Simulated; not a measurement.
These are results of DFT PBE, scalar-relativistic, plane waves, PAW, not measurements. All cells share a 420 eV cutoff and Γ-centred k meshes spaced at most about 0.3 Å⁻¹ (about 0.25 or finer for metals, 2π included). Collinear spin in cells that started with moments and kept them past the coarse steps, no spin elsewhere.

All energies are static (0 K, no zero-point motion). All come from trial cells, and lower structures may exist.

Problem. These unrelaxed guesses for TiCl₂F are each relaxed within their symmetry. Order them by the energy at which they end, lowest first.
1.

```xyz
4
Lattice="3.7334 0.0000 0.0000 -1.8667 3.2332 0.0000 0.0000 0.0000 6.3190" Properties=species:S:1:pos:R:3 pbc="T T T"
Ti    0.0000    0.0000    3.1595
Cl    0.0000    2.1555    1.4668
Cl    1.8667    1.0777    4.8522
F     0.0000    0.0000    0.0000
```

2.

```xyz
4
Lattice="3.5176 0.0000 0.0000 0.0000 3.5176 0.0000 0.0000 0.0000 7.0660" Properties=species:S:1:pos:R:3 pbc="T T T"
Ti    1.7588    1.7588    3.5330
Cl    0.0000    0.0000    5.2394
Cl    0.0000    0.0000    1.8266
F     1.7588    1.7588    0.0000
```

3.

```xyz
4
Lattice="4.5608 0.0000 0.0000 -2.2804 3.9498 0.0000 0.0000 0.0000 4.4089" Properties=species:S:1:pos:R:3 pbc="T T T"
Ti    0.0000    0.0000    0.0000
Cl    2.2804    1.3166    2.2044
Cl    0.0000    2.6332    0.0000
F     2.2804    1.3166    0.0000
```

Solution. 1 (ends in P-3m1, 0 meV/atom), 2 (ends in P4/mmm, 0.72 eV/atom), 3 (ends in P-6m2, 0.75 eV/atom).

Weakly bound directions are ill-defined at this level, which has no dispersion term (P-6m2), and this can change margins and order among such cells. In such compounds of Ti a zero gap at this level may well be an artefact, since no Hubbard U is applied. In P4/mmm an odd number of electrons in the primitive cell allows no gap without spin; a larger cell or a magnetic state could open one. Another magnetic order may lie lower. Cells relaxed within their symmetry can be saddle points. Some structure types and database cells were kept out of the candidates from the start, so a known form may be missing.

Run times: 3 of the runs behind this (PBE cell relaxation; inputs of 4 atoms) took 85 s to 2.7 min of wall time each, on one thread of Intel Xeon at 2.7 GHz. Launch command: `dft run input.yaml --threads 1 --pin off --max-ram 2560MiB --backend cpu --events-out ev --progress --plain --runs-dir out`. The hosts were shared with other jobs. The program was a development build.
